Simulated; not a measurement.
All numbers below come from an electronic-structure code, DFT PBE, scalar-relativistic, plane waves, PAW. Settings: cutoff 420 eV, Γ-centred meshes spaced at most about 0.3 Å⁻¹, and about 0.25 Å⁻¹ or finer for metals (2π included), Gaussian smearing. No spin polarisation.

These are static total energies at zero pressure.

Two forms of ScGa3N2 were relaxed alike.

A.

```cif
data_structure
_symmetry_space_group_name_H-M 'P3m1'
_symmetry_Int_Tables_number 156
_cell_length_a 3.2327
_cell_length_b 3.2327
_cell_length_c 9.9737
_cell_angle_alpha 90.000
_cell_angle_beta 90.000
_cell_angle_gamma 120.000
_cell_volume 90.27
loop_
_atom_site_label
_atom_site_type_symbol
_atom_site_symmetry_multiplicity
_atom_site_Wyckoff_symbol
_atom_site_fract_x
_atom_site_fract_y
_atom_site_fract_z
_atom_site_occupancy
Sc1 Sc 1 a 0.00000 0.00000 0.72688 1
Ga1 Ga 1 a 0.00000 0.00000 0.26506 1
Ga2 Ga 1 b 0.33333 0.66667 0.50088 1
Ga3 Ga 1 b 0.33333 0.66667 0.99537 1
N1 N 1 a 0.00000 0.00000 0.93284 1
N2 N 1 b 0.33333 0.66667 0.19437 1
```

B.

```cif
data_structure
_symmetry_space_group_name_H-M 'P-4m2'
_symmetry_Int_Tables_number 115
_cell_length_a 4.0621
_cell_length_b 4.0621
_cell_length_c 5.6708
_cell_angle_alpha 90.000
_cell_angle_beta 90.000
_cell_angle_gamma 90.000
_cell_volume 93.57
loop_
_atom_site_label
_atom_site_type_symbol
_atom_site_symmetry_multiplicity
_atom_site_Wyckoff_symbol
_atom_site_fract_x
_atom_site_fract_y
_atom_site_fract_z
_atom_site_occupancy
Sc1 Sc 1 a 0.00000 0.00000 0.00000 1
Ga1 Ga 2 g 0.50000 0.00000 0.47581 1
Ga2 Ga 1 b 0.50000 0.50000 0.00000 1
N1 N 2 g 0.50000 0.00000 0.11196 1
```

Task: Which would you expect to be lower, and how large is the difference?

Result: B is lower, by 74 meV/atom. A has space group P3m1 (No. 156), 15.0 Å³/atom and no gap on its mesh; B has space group P-4m2 (No. 115), 15.6 Å³/atom and no gap. Counting N atoms around Ga and Sc (those within 1.25 times the shortest such distance or 1.15 times the sum of covalent radii; the shortest distance is added where it is long for a bond; a slash parts the counts of unlike sites), A has Sc 1, Ga 1 from 3.1 Å/3/4 and B has Sc 4, Ga 1/4. The lower one is the more open, so pressure narrows the difference. Both come from invented guesses. Shaken at random and relaxed again, A falls into a cell with space group R3m (No. 160), 43 meV/atom lower, so it is a saddle point or a shallow minimum.

Cells without such a test can be saddle points.
